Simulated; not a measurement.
This Al3Ni structure is the end of a relaxation. The cell was found from a structure generator's guess, not taken from experiment.

Level of theory: DFT PBE, scalar-relativistic, plane waves, PAW. Cutoff 420 eV, Γ-centred mesh, Gaussian smearing, no spin polarisation.

```yaml
crystal:
  lattice:
    - [2.62649, -3.79736, 0.00000]
    - [2.62649, 3.79736, 0.00000]
    - [0.00000, 0.00000, 2.86032]
  atoms:
    - { symbol: Al, position: [0.00000, 0.50000, 0.50000] }
    - { symbol: Al, position: [0.50000, 0.00000, 0.50000] }
    - { symbol: Al, position: [0.50000, 0.50000, 0.00000] }
    - { symbol: Ni, position: [0.00000, 0.00000, 0.00000] }
```

The zero of energy is the elements' standard structures at the same level; no fitted shifts are applied.

(1) Find its symmetry and describe it.

(2) What is its formation energy per atom?

(3) Is it a metal?

Answers

(1) Cmmm (No. 65), with Al and Ni ordered on fcc sites. Conventional cell: a = 5.253 Å, b = 7.595 Å, c = 2.860 Å. Al on a site of symmetry 2/m is surrounded by 8 Al at 2.63–2.86 Å and 4 Ni at 2.72 Å; Al on a site of symmetry mmm has 2 Ni at 2.63 Å and 10 Al at 2.72–2.86 Å; around Ni lie 10 Al at 2.63–2.72 Å and 2 Ni at 2.86 Å.

(2) −0.20 eV/atom. Whether it is stable depends on the other phases of the system, which aren't compared here.

(3) Yes, bands cross the Fermi level on the 10×10×16 mesh.

The last run used a 10×10×16 mesh (in the run's order of axes) for its 4-atom cell and Gaussian smearing of 0.10 eV. Trial moments died out on the coarse mesh, so the last step has no spin; another magnetic start might hold. A later test with randomly moved atoms came back to the same energy, though modes that don't fit the test's cell weren't probed.

Wall times with 4 atoms in the input, where recorded: PBE single point, 18 s; PBE cell relaxation, 5.6 min. They ran on one thread of Intel Xeon at 2.5 GHz (Skylake/Cascade Lake). Launch command: `dft run input.yaml --threads 1 --pin off --max-ram 2560MiB --backend cpu --events-out ev --progress --plain --runs-dir out`. The times give a sense of scale, and aren't a controlled comparison. The hosts were shared, so the times are rough. The program was a development build.
